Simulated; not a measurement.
# LaMnO3: settings compared

Launch command:

```bash
dft run input.yaml --threads 1 --pin off --max-ram 2560MiB --backend cpu --events-out ev --progress --plain --runs-dir out
```

input.yaml:

```yaml
crystal:
  lattice:
    - [3.970684, 0.0, 0.0]
    - [0.0, 3.970684, 0.0]
    - [0.0, 0.0, 3.970684]
  atoms:
    - { symbol: Mn, position: [0.5, 0.5, 0.5] }
    - { symbol: O, position: [0.5, 0.5, 0.0] }
    - { symbol: O, position: [0.0, 0.5, 0.5] }
    - { symbol: O, position: [0.5, 0.0, 0.5] }
    - { symbol: La, position: [0.0, 0.0, 0.0] }
  symmetry: { tolerance: 0.0003 }
kpoints:
  mp_grid: { grid: [5, 5, 5], shift: [0, 0, 0] }
magnetization:
  spin_polarized: false
scf:
  occupations: { method: fermi_dirac }
hamiltonian:
  pseudopotentials: { kind: paw }
  xc: r2scan
basis:
  ecutwfc: 500
output:
  forces: true
  stress: true
  eigenvalues: true
```

Origin of the cell: a known structure type with other elements, at an estimated volume, so it need not be a known compound.

The smearing width isn't typed, so it takes its default of 0.1 eV.

Output of this run (shortened):

```
Pseudopotentials: kind: paw
Pseudopotential: Mn, paw, valence charge 15, recommended cutoff 500 eV (meta_gga), Mn.paw
Pseudopotential: O, paw, valence charge 6, recommended cutoff 500 eV (meta_gga), O.paw
Pseudopotential: La, paw, valence charge 11, recommended cutoff 500 eV (meta_gga), La.paw
Functional definition: r2SCAN
  exchange = r2scan_x(k0 = k0, k1 = k1, a1 = a1)
  correlation = r2scan_c
Crystal: 5 atoms, lattice volume = 62.603 Å³
Basis set: ecut = 500 eV, 1575 PW (Γ), exchange–correlation on 120×120×120 points (64 copies of the dense FFT grid, shifted against one another)
Bands: 27, of which v1, the nominal top of the filled ones, is band 22 counted from 1 (21 counted from 0)
Symmetry: 48 space group operations
[… 11 lines left out …]
Initial density: superposition of atomic densities (neutral atoms: chi_scale 0, normalization atom), corrected by the library's trained network
Functional: x = r2scan, c = r2scan; τ floored in thin density (d = 2e-4 eV/Å³)
SCF iter   1: F=—  HF=-11879.077299 eV  Δρ=1.75e-2  dr2=2.22e-1  dr2_τ=2.14e-1
SCF iter   2: F=—  HF=-11879.230376 eV  Δρ=1.07e-2  dr2=7.18e-2  dr2_τ=4.98e-3
SCF iter   3: F=—  HF=-11879.220763 eV  Δρ=5.67e-3  dr2=2.04e-2  dr2_τ=5.85e-4
SCF iter   4: F=—  HF=-11879.216343 eV  Δρ=1.91e-3  dr2=1.95e-3  dr2_τ=1.17e-4
SCF iter   5: F=—  HF=-11879.216218 eV  Δρ=6.80e-4  dr2=3.94e-4  dr2_τ=7.87e-6
SCF iter   6: F=—  HF=-11879.216174 eV  Δρ=4.64e-4  dr2=1.31e-4  dr2_τ=9.18e-6
SCF iter   7: F=—  HF=-11879.216155 eV  Δρ=1.56e-4  dr2=1.59e-5  dr2_τ=2.52e-7
SCF iter   8: F=—  HF=-11879.216150 eV  Δρ=4.85e-5  dr2=1.58e-6  dr2_τ=4.52e-8
SCF iter   9: F=-11879.216149 eV  HF=-11879.216149 eV  Δρ=1.04e-5  dr2=6.89e-8  dr2_τ=1.50e-9
SCF 1 converged in 9 iterations: F = -11879.216149 eV  dr2 = 6.89e-8
SCF converged after 9 iterations
Free energy (F): -11879.216149 eV
Harris-Foulkes:  -11879.216149 eV  (|F-HF|=3.97e-8)
Internal energy: -11878.988647 eV  (E = F + TS)
E sigma→0 (E₀):  -11879.102398 eV
Entropy (-TS):   -0.227503 eV (-45.501 meV/atom)
Fermi energy:    12.842165 eV
--- Per-component energies (eV) ---
  E_band       = -272.782015
  E_kinetic    = 1015.134420
  E_local      = -3575.054177  (includes V_loc(G=0)·N_el)
  E_nonlocal   = 477.781262
  E_hartree    = 1444.119992
  E_xc         = -460.728280
  E_vxc        = -635.986284  (∫ρ·V_xc dr)
  E_paw        = -7224.018887  (= ΣΔE_a)
  E_vpaw       = -481.783043  (= ΣTr[D̂ρ^β])
  E_aug_tail   = 0.003164  (compensation charges beyond the density's cutoff)
  E_vtau       = 38.871918  (kinetic-family band-sum trace: ∫τ·v_τ [+ j·A + Jᵃ·Aᵃ] dr)
  E_ewald      = -3555.915787
  E_core_change = -0.310353  (= ΣΔE_core)
  E_smearing   = -0.227503  (= −TS)
  Σ components = -11879.216149   (vs F -11879.216149, Δ=0.00e0)
--- Forces (eV/Å), atoms counted from 1 ---
  atom   1  Mn     0.000000    -0.000000    -0.000000
  atom   2  O      0.000000     0.000000    -0.000000
  atom   3  O      0.000000     0.000000    -0.000000
  atom   4  O     -0.000000    -0.000000     0.000000
  atom   5  La     0.000000     0.000000     0.000000
  max |Σ_I F_I| component: 0.0 eV/Å
--- Stress (GPa, compression-positive) ---
      -20.807887       0.000000       0.000000
        0.000000     -20.807887       0.000000
        0.000000       0.000000     -20.807887
  P = ⅓ Tr σ = -20.8079 GPa (-208.079 kbar)
```

The same input was run again with these changes:

1. `accuracy` default → low
2. `scf.occupations.method` fermi_dirac → gaussian; `scf.occupations.width` default → 0.025
3. `hamiltonian.hubbard` default → { sites: [{ species: La, l: f, u_eff: 6.0 }], double_counting: fll }; `scf.occupations.method` fermi_dirac → tetrahedron_uncorrected
4. `scf.occupations` { method: fermi_dirac } → default; `scf.max_iter` default → 50

| run | end | SCF iterations | P (GPa) | max force component (eV/Å) | moment (μB) | ΔE(σ→0) (meV/atom) |
| --- | --- | --- | --- | --- | --- | --- |
| base | converged | 9 | -20.81 | 0.000 | – | 0 |
| 1 | converged | 9 | -20.81 | 0.000 | – | 0.00 |
| 2 | converged | 10 | -21.19 | 0.000 | – | 7.62 |
| 3 | converged | 10 | -19.18 | 0.000 | – | – |
| 4 | input refused | 0 | – | – | – | – |

Energies are compared only where functional, datasets, charge and starting cell are the same.

Caveats of the base run: no spin polarisation, so a magnetic state may lie lower; no spin-orbit coupling, though heavy elements are present; the k mesh is coarse if the cell is a metal.

Time of the base run: 3.6 s of wall time on 1 CPU thread(s) of a shared host, from the program's own first density.
